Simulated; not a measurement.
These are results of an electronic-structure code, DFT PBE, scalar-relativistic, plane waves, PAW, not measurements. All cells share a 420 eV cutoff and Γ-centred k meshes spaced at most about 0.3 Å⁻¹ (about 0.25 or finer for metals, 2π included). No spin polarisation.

Each guess is relaxed in cell and atoms at zero pressure, on a coarse mesh first where it starts far from rest and then on a converged one. The steps can't lower the symmetry of the start, but it can rise. Energies are static (0 K, no zero-point motion).

Two unrelaxed guesses for Ti₃Si₄Ni:

A. (collinear spin from parallel moments)

Space group Pmm2 (No. 25). a = 3.235 Å, b = 6.997 Å, c = 5.021 Å, α = 90.00°, β = 90.00°, γ = 90.00°
| atom | site | symmetry | x | y | z |
| --- | --- | --- | --- | --- | --- |
| Ti | 1d | mm2 | 0.5000 | 0.5000 | 0.3442 |
| Ti | 2g | m.. | 0.0000 | 0.2500 | 0.6558 |
| Si | 1d | mm2 | 0.5000 | 0.5000 | 0.8423 |
| Si | 1c | mm2 | 0.5000 | 0.0000 | 0.8423 |
| Si | 2g | m.. | 0.0000 | 0.2500 | 0.1577 |
| Ni | 1c | mm2 | 0.5000 | 0.0000 | 0.3442 |

B. (collinear spin from parallel moments)

Space group R3:H (No. 146). a = 6.850 Å, b = 6.850 Å, c = 8.389 Å, α = 90.00°, β = 90.00°, γ = 120.00°
```tsv
atom	site	symmetry	x	y	z
Ti	9b	1	0.7647	0.0293	0.3823
Si	9b	1	0.2401	0.9801	0.6200
Si	3a	3.	0.0000	0.0000	0.1399
Ni	3a	3.	0.0000	0.0000	0.8530
```

Problem. Do they relax into the same structure? If not, which is lower?

Solution. No. B ends lower, by 67 meV/atom. A: Pmm2 at 14.2 Å³/atom → Pmm2 at 14.2 Å³/atom; B: R3 at 14.2 Å³/atom → R3 at 14.3 Å³/atom. Counting Si atoms around Ni and Ti (those within 1.25 times the shortest such distance or 1.15 times the sum of covalent radii, 1.27 where that leaves under three; a plus sign parts nearer from farther groups), the end of A has Ti 6, Ni 5+1 and the end of B has Ti 7, Ni 1+6. End of A. Conventional cell: a = 3.400 Å, b = 6.324 Å, c = 5.273 Å. Ti on a site of symmetry mm2 is surrounded by 6 Si at 2.62–2.69 Å, 4 Ti at 2.75 Å, 2 Ni at 3.17 Å and 2 Ti at 3.40 Å; Si on a site of symmetry mm2 is surrounded by 6 Ti at 2.62–2.68 Å, 4 Si at 2.77 Å, 2 Si at 3.16 Å and 2 Si at 3.40 Å; around Ni lie 5 Si at 2.41–2.48 Å, 4 Ti at 2.78 Å, 1 Si at 2.86 Å and 2 Ti at 3.17 Å; 3 more sites not described. End of B. Conventional cell: a = 6.948 Å, c = 8.213 Å. Ti is surrounded by 7 Si at 2.56–2.72 Å, 4 Ti at 2.91–2.98 Å and 2 Ni at 2.96–3.11 Å; Si on a site of symmetry 1 is surrounded by 2 Ni at 2.53–2.67 Å, 5 Ti at 2.56–2.72 Å and 6 Si at 2.83–3.20 Å; Ni is surrounded by 1 Si at 2.29 Å, 3 Si at 2.53 Å, 3 Si at 2.67 Å and 6 Ti at 2.96–3.11 Å; 1 more site not described.

Cells without such a test can be saddle points. Shaken at random and relaxed again, the end of B falls into a cell with space group P1 (No. 1), 64 meV/atom lower and the lowest form computed, so it is a saddle point or a shallow minimum. Some types were kept out of the candidates beforehand, so the set may lack a known form.
